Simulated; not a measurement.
## CsCl (CsCl type): gap against strain (biaxial in x and y, z held)

CsCl (CsCl type), relaxed with r2SCAN in a PAW code, then strained (biaxial in x and y, z held; changes of length per length, axes as in the cell below) with the atoms relaxed again within the symmetry that is left. Space group Pm-3m (No. 221), cubic; a = 4.141 Å in the conventional setting, 35.50 Å³ an atom. Cs is surrounded by 8 Cl at 3.59 Å; Cl is surrounded by 8 Cs at 3.59 Å. (Simulation; spin polarisation is off.)

```
CELL_PARAMETERS angstrom
4.14068 0.00000 0.00000
0.00000 4.14068 0.00000
0.00000 0.00000 4.14068
ATOMIC_POSITIONS crystal
Cs 0.00000 0.00000 0.00000
Cl 0.50000 0.50000 0.50000
```

Gaps are the least over each mesh (PBE 6×6×6, r2SCAN 6×6×6, HSE06 4×4×4 when unstrained) and the special points, which keep their unstrained names; stress is the change from the unstrained cell, compression positive.

```tsv
strain (%)	gap, PBE (eV)	gap, r2SCAN (eV)	gap, HSE06 (eV)	edges, HSE06	in-plane stress, r2SCAN (GPa)	energy rise, r2SCAN (meV/atom)
-3.97	5.213	5.714	6.489	Γ	+2.23	17.8
-0.62	5.263	5.887	6.579	Γ	+0.29	0.4
0.0	5.214	5.913	6.527	Γ	0.00	0.0
+0.88	5.116	5.891	6.423	Γ	-0.39	0.8
+4.13	4.766	5.517	6.052	Γ	-1.55	15.7
+4.9	4.687	5.431	5.967	Γ	-1.78	21.6
```

Between zero and the nearest strains the slope of the HSE06 gap against strain is -0.084 eV per percent for negative and -0.118 for positive strain.

Spin-orbit coupling is left out.

The meshes of the hybrids are coarse, so their gaps aren't converged to the digits shown.

Cost: 20 timed runs behind this (inputs of 2 atoms) needed 0.69 s to 2 min of wall time each (median 4 s), on 2 to 4 threads of Arm Neoverse N1 or Arm Neoverse V2 (where recorded). Among them: PBE band structure, 1.2 s on 2 threads; HSE06 single point (6 runs), 12 s to 2 min each on 2 to 4 threads. The times give a sense of scale, and aren't a controlled comparison. Some hosts were shared, and the program was a development build.
